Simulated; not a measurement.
# Al3In4N8: the cost of one run

Computed with an electronic-structure code (DFT PBE, scalar-relativistic, plane waves, PAW, unless a step's input says otherwise).

3 further runs of the same task are left out: 3 set aside as unsound or not needed.

## Step 1: The starting structure

It takes space group C2 (No. 5, monoclinic). Conventional cell: a = 6.709 Å, b = 9.278 Å, c = 6.709 Å, α = 90.00°, β = 90.00°, γ = 90.00°. Al (site symmetry 2) is surrounded by 4 N at 1.91 Å. Al (site symmetry 1) has 4 N at 1.91 Å as nearest neighbours. In (site symmetry 2) is surrounded by 4 N at 2.18 Å. In (site symmetry 1) has 4 N at 2.18 Å as nearest neighbours. N (site symmetry 1) is surrounded by 1 Al at 1.91 Å and 2 In at 2.18 Å. N (site symmetry 1) has 2 Al at 1.91 Å and 2 In at 2.18 Å as nearest neighbours. Only part of the 9 independent sites is listed.

The input asks for a charge of -3 e on the cell.

As a file:

```xyz
15
Lattice="-2.3720 -2.3720 4.6391 -2.3720 -2.3720 -4.6391 4.7441 -4.7441 0.0000" Properties=species:S:1:pos:R:3 pbc="T T T"
Al    2.3720   -4.7441   -2.3196
Al    0.0000   -4.7441    0.0000
Al    0.0000    0.0000    0.0000
In    0.0000   -7.1161   -2.3196
In    0.0000   -2.3720   -2.3196
In    0.0000   -4.7441   -4.6391
In   -2.3720   -2.3720    0.0000
N    -1.1860   -3.3259    3.4793
N     1.1860   -5.6979   -1.1598
N     1.1860   -6.1623    3.4793
N    -1.1860   -3.7903   -1.1598
N     0.9538   -3.5581    1.1598
N     0.9538   -8.3022    1.1598
N    -0.9538   -5.9301    1.1598
N    -0.9538   -1.1860    1.1598
```

It goes back to an entry of the Materials Project, which need not be the stable form.

It is built from the cell relaxed beforehand with the same method (13.05 Å³/atom).

## Step 2: The vacancy and the jump

The supercell lacks one Al atom, at fractional position (0.500, 0.000, 0.250), and holds 15 atoms and a charge of -3 e on a uniform background. Atom 2 (Al), 3.32 Å away, is to jump into the empty site. The cell is fixed.

## Step 3: Relaxing around the vacancy

input.yaml reads:

```yaml
crystal:
  lattice:
    - [-2.3720495109, -2.3720495109, 4.6391072961]
    - [-2.3720495109, -2.3720495109, -4.6391072961]
    - [4.7440990218, -4.7440990218, 0.0]
  atoms:
    - { symbol: Al, position: [0.0, 0.5, 0.75] }
    - { symbol: Al, position: [0.5, 0.5, 0.5] }
    - { symbol: Al, position: [0.0, 0.0, 0.0] }
    - { symbol: In, position: [0.5, 1.0, 0.75] }
    - { symbol: In, position: [0.0, 0.5, 0.25] }
    - { symbol: In, position: [0.0, 1.0, 0.5] }
    - { symbol: In, position: [0.5, 0.5, 0.0] }
    - { symbol: "N", position: [0.8505260182, 0.1005260182, 0.2255260182] }
    - { symbol: "N", position: [0.3505260182, 0.6005260182, 0.7255260182] }
    - { symbol: "N", position: [0.8994739818, 0.1494739818, 0.7744739818] }
    - { symbol: "N", position: [0.3994739818, 0.6494739818, 0.2744739818] }
    - { symbol: "N", position: [0.3994739818, 0.1494739818, 0.4755260182] }
    - { symbol: "N", position: [0.8994739818, 0.6494739818, 0.9755260182] }
    - { symbol: "N", position: [0.8505260182, 0.6005260182, 0.5244739818] }
    - { symbol: "N", position: [0.3505260182, 0.1005260182, 0.0244739818] }
total_charge: -3
basis:
  ecutwfc: 420
kpoints:
  mp_grid: { grid: [4, 4, 4] }
hamiltonian:
  xc: pbe
scf:
  occupations: { method: gaussian, width: 0.05 }
output:
  forces: true
  stress: true
  eigenvalues: true
  write_density: true
  write_potential: true
  elf: true
  volumetric_format: npy
relax:
  adjacent_minimum: "off"
  f_tol: 0.02
  max_steps: 50
```

Command:

```sh
$ dft run input.yaml --threads 4 --pin off --max-ram 9216MiB --backend cpu --events-out ev --progress --plain --runs-dir out
```

What time and memory should one allow on 4 threads of Arm Neoverse V2, shared host?

About 43 s, with a peak of 0.79 GiB.
